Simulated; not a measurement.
# H started on a N site in rocksalt YN, 64 atoms, charge +2

All numbers come from an electronic-structure code (PAW, plane waves, no spin–orbit coupling) at the single k point (¼, ¼, ¼) without its symmetry partners. The atoms were relaxed with PBEsol in a fixed cell; other functionals are single points on those atoms unless said otherwise. The valence top and gap of the host come from its small cell on a dense mesh, with the band extrema sought between the mesh points, lined up by the mean potential, PBEsol gap 0.07 eV, HSE06 gap 1.05 eV, r²SCAN gap 0.54 eV. The charge correction uses an assumed dielectric constant of 20.

Cell: a = 9.713 Å, b = 9.713 Å, c = 9.713 Å, α = 90.00°, β = 90.00°, γ = 90.00°.

Nearest atoms after relaxation, from the placed atom (for vacancies from the middle of the vacant sites): Y at 2.55 Å, Y at 2.55 Å, Y at 2.55 Å, Y at 2.55 Å, Y at 2.55 Å, Y at 2.55 Å, N at 3.40 Å, N at 3.40 Å.

Chemical potentials μ are those of reference phases of the elements at zero temperature by the same functional (the usual solids, diamond for C, grey Sn, and the molecules H2, N2, O2, F2, Cl2, Br2 and S8).

```csv
functional,E(defect) − E(host) − Σ nμ + q·E_VBM (eV),monopole (eV),alignment (eV),formation energy at E_F = VBM (eV),moment (μB),"wall time, shared host"
PBEsol,0.70,0.42,-0.31,0.81,0 (no spin),23 s on NVIDIA H100 (relaxation)
HSE06,-0.64,0.42,-0.28,-0.50,0 (no spin),55 s on NVIDIA H100
r²SCAN,0.54,0.42,-0.29,0.67,0 (no spin),14 s on NVIDIA H100
```

(1) How does the monopole term follow by hand for this cubic cell?

All elements are taken at their own reference at once; growth conditions shift these energies, within the limits that competing phases set.

One k point and a cell of this size can leave errors of several tenths of an eV in such numbers.

Answers

(1) q²·α·e²/(4πε₀)/(2εL) with the Madelung constant α = 2.837 and e²/4πε₀ = 14.40 eV·Å: 4 × 2.837 × 14.40 / (2 × 20 × 9.713) = 0.42 eV.
